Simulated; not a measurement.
## Ge started on an O site in monoclinic HfO2, 96 atoms, charge 0 (first site at 0.464, 0.419, 0.580 in fractions of the cell)

All numbers come from an electronic-structure code (PAW, plane waves, no spin–orbit coupling) at the single k point (¼, ¼, ¼) without its symmetry partners. The atoms were relaxed with PBEsol in a fixed cell; other functionals are single points on those atoms unless said otherwise. The valence top and gap of the host come from its small cell on a dense mesh, with the band extrema sought between the mesh points, lined up by the mean potential, PBEsol gap 3.97 eV, HSE06 gap 5.67 eV, r²SCAN gap 4.58 eV.

Relaxed structure:

```
Hf O Ge
1.0
    10.19203    0.00000   -0.02812
     0.00000   10.35305    0.00000
    -1.73065    0.00000   10.39827
Hf O Ge
32 63 1
Direct
  0.13751 0.01925 0.10315
  0.13632 0.01644 0.60241
  0.13842 0.51961 0.10499
  0.14613 0.52026 0.60931
  0.63801 0.02032 0.10236
  0.63677 0.02325 0.60223
  0.63858 0.52211 0.10345
  0.67067 0.52115 0.60240
  0.36193 0.27141 0.14536
  0.34390 0.25800 0.64670
  0.36202 0.76970 0.14729
  0.36388 0.77556 0.64520
  0.86003 0.26990 0.14294
  0.86801 0.26795 0.64426
  0.86066 0.76928 0.14450
  0.86305 0.77492 0.64497
  0.36202 0.47948 0.39472
  0.35955 0.48416 0.89539
  0.36176 0.97833 0.39429
  0.36107 0.97668 0.89678
  0.86874 0.47817 0.39201
  0.86301 0.47661 0.89569
  0.85873 0.97721 0.39286
  0.85912 0.97926 0.89501
  0.13807 0.22537 0.35141
  0.13858 0.22803 0.85874
  0.13836 0.72803 0.35408
  0.13470 0.72996 0.85623
  0.63963 0.22839 0.35233
  0.63757 0.22840 0.84966
  0.63814 0.72634 0.35590
  0.63801 0.72932 0.85032
  0.03542 0.16841 0.16728
  0.03858 0.16548 0.67067
  0.03630 0.66858 0.16984
  0.03472 0.66896 0.66866
  0.53622 0.16865 0.16923
  0.53294 0.17733 0.66156
  0.53421 0.66476 0.17711
  0.54594 0.69178 0.65424
  0.46592 0.41641 0.07782
  0.46495 0.91678 0.08062
  0.45738 0.93106 0.58208
  0.96244 0.41884 0.08037
  0.96627 0.41986 0.57954
  0.96250 0.91809 0.08002
  0.96223 0.91985 0.57700
  0.46498 0.32972 0.33448
  0.45888 0.32163 0.82886
  0.46265 0.82650 0.33413
  0.46420 0.83128 0.82886
  0.96547 0.32872 0.32736
  0.96348 0.32476 0.83388
  0.96318 0.82839 0.32969
  0.96228 0.83284 0.82847
  0.03297 0.07926 0.41725
  0.03547 0.07700 0.92008
  0.04433 0.57609 0.41989
  0.03614 0.57864 0.92057
  0.53656 0.07848 0.41528
  0.53635 0.07880 0.91750
  0.54261 0.57164 0.42534
  0.53104 0.59500 0.93159
  0.22475 0.37837 0.24089
  0.20788 0.37306 0.74479
  0.22376 0.87751 0.23970
  0.22236 0.88101 0.74095
  0.72498 0.37706 0.23800
  0.73414 0.37588 0.73664
  0.72202 0.87668 0.23881
  0.72364 0.88206 0.73945
  0.27753 0.12806 0.01075
  0.27091 0.12337 0.50602
  0.27457 0.62894 0.01329
  0.28311 0.62823 0.51181
  0.77523 0.12894 0.00726
  0.77617 0.12994 0.50736
  0.77705 0.62748 0.00711
  0.78879 0.63794 0.50209
  0.27637 0.11963 0.25863
  0.27478 0.11768 0.76097
  0.27712 0.61883 0.26186
  0.26727 0.63104 0.76477
  0.77627 0.11912 0.25702
  0.77413 0.12044 0.75685
  0.77715 0.61897 0.25732
  0.78258 0.62181 0.75880
  0.22810 0.36515 0.48905
  0.22291 0.36980 0.99347
  0.22274 0.86808 0.48957
  0.22417 0.87043 0.99120
  0.72977 0.37152 0.48697
  0.72077 0.37070 0.98572
  0.72034 0.87375 0.48956
  0.72244 0.86913 0.98843
  0.46185 0.47995 0.68527
```

Chemical potentials μ are those of reference phases of the elements at zero temperature by the same functional (the usual solids, diamond for C, grey Sn, and the molecules H2, N2, O2, F2, Cl2, Br2 and S8).

| functional | E(defect) − E(host) − Σ nμ + q·E_VBM (eV) | monopole (eV) | alignment (eV) | formation energy at E_F = VBM (eV) | moment (μB) | wall time, shared host |
| --- | --- | --- | --- | --- | --- | --- |
| PBEsol | 9.81 | 0.00 | 0.00 | 9.81 | 0 (no spin) | 15 s on NVIDIA GB200 (relaxation) |

(1) Estimate the formation energy and moment that HSE06 gives on these atoms.

HSE06 one-electron levels near the gap (the ten most localised at most), from the host's valence top:

| level (eV) | spin | filling | atoms sharing it | element of the atom with most weight |
| --- | --- | --- | --- | --- |
| -0.22 | both | 2.00 | 19.7 | O |
| -0.09 | both | 2.00 | 19.5 | O |
| 0.00 | both | 2.00 | 13.9 | O |
| 2.72 | both | 2.00 | 5.7 | Ge |
| 3.26 | both | 2.00 | 5.7 | Ge |
| 5.64 | both | 0.00 | 13.2 | Ge |
| 5.87 | both | 0.00 | 36.2 | spread |

r²SCAN one-electron levels near the gap (the ten most localised at most), from the host's valence top:

| level (eV) | spin | filling | atoms sharing it | element of the atom with most weight |
| --- | --- | --- | --- | --- |
| -0.30 | both | 2.00 | 31.9 | spread |
| -0.23 | both | 2.00 | 23.2 | O |
| -0.08 | both | 2.00 | 20.1 | O |
| -0.05 | both | 2.00 | 19.6 | O |
| 2.31 | both | 2.00 | 6.0 | Ge |
| 2.84 | both | 2.00 | 5.9 | Ge |
| 4.57 | both | 0.00 | 13.8 | Ge |
| 4.80 | both | 0.00 | 41.2 | spread |

All elements are taken at their own reference at once; growth conditions shift these energies, within the limits that competing phases set.

One k point and a cell of this size can leave errors of several tenths of an eV in such numbers.

Answers

(1) 10.72 eV at E_F = VBM, moment 0 (no spin). r²SCAN gives 10.80 eV.
